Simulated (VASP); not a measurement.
Write the native input for VASP 6.6.1 that does the following.

* Task: single point
* Functional: PBE
* Potentials or basis: VASP PAW PBE potentials, release 64 (Sn_d, S)
* Cutoff: 520 eV
* k mesh: 6 × 6 × 1
* Occupations: gaussian, width 0.01 eV
* Spin: non-collinear spin, zero start, spin-orbit coupling
* Starting moments: [[0.0, 0.0, 0.0], [0.0, 0.0, 0.0], [0.0, 0.0, 0.0]] μB
* Dipole correction: yes
* Further INCAR settings: ALGO = Fast; EDIFF = 1e-07; NBANDS = 39

The structure of SnS2 lies in POSCAR:

```
SnS2
1.0
    3.6705802759      0.0000000000      0.0000000000
   -1.8352901379      3.1788157656      0.0000000000
    0.0000000000      0.0000000000     29.6879249488
Sn S
1 2
Direct
    0.0000000000      0.0000000000      0.3031535554
    0.3333333333      0.6666666667      0.3523903117
    0.6666666667      0.3333333333      0.2539167990
```

The cell was built by a generator and needn't be a form met in nature.

One way to write it, as run:

INCAR

```
  ALGO = Fast
  DIPOL = 0.5 0.5 0.303
  EDIFF = 1E-7
  ENCUT = 520
  GGA = PE
  GGA_COMPAT = F
  IDIPOL = 3
  ISIF = 2
  ISMEAR = 0
  LASPH = T
  LCHARG = F
  LDIPOL = T
  LNONCOLLINEAR = T
  LORBIT = 11
  LORBMOM = T
  LREAL = F
  LSORBIT = T
  LWAVE = F
  MAGMOM = 0 0 0 0 0 0 0 0 0
  NBANDS = 39
  NELM = 150
  PREC = Accurate
  SIGMA = 0.01
```

KPOINTS

```
k-points
0
Gamma
  6 6 1
```

Potentials or basis: VASP PAW PBE potentials, release 64 (Sn_d, S).

The run is started by

```sh
$ cat potpaw_PBE.64/Sn_d/POTCAR potpaw_PBE.64/S/POTCAR > POTCAR
$ mpirun -np 1 vasp_ncl > vasp.out
```

It gave:

| Item | Value |
| --- | --- |
| Largest force | 0.281 eV/Å |
| Net moment | 0.00 μB per cell |
| Valence electrons inside the program's atomic spheres | Sn 12.20; S 3.71 |

Wall time 5.1 min on 1 thread of AMD EPYC 9R45 96-Core Processor (Zen 5), with other jobs on the host, peak memory 1.1 GiB.
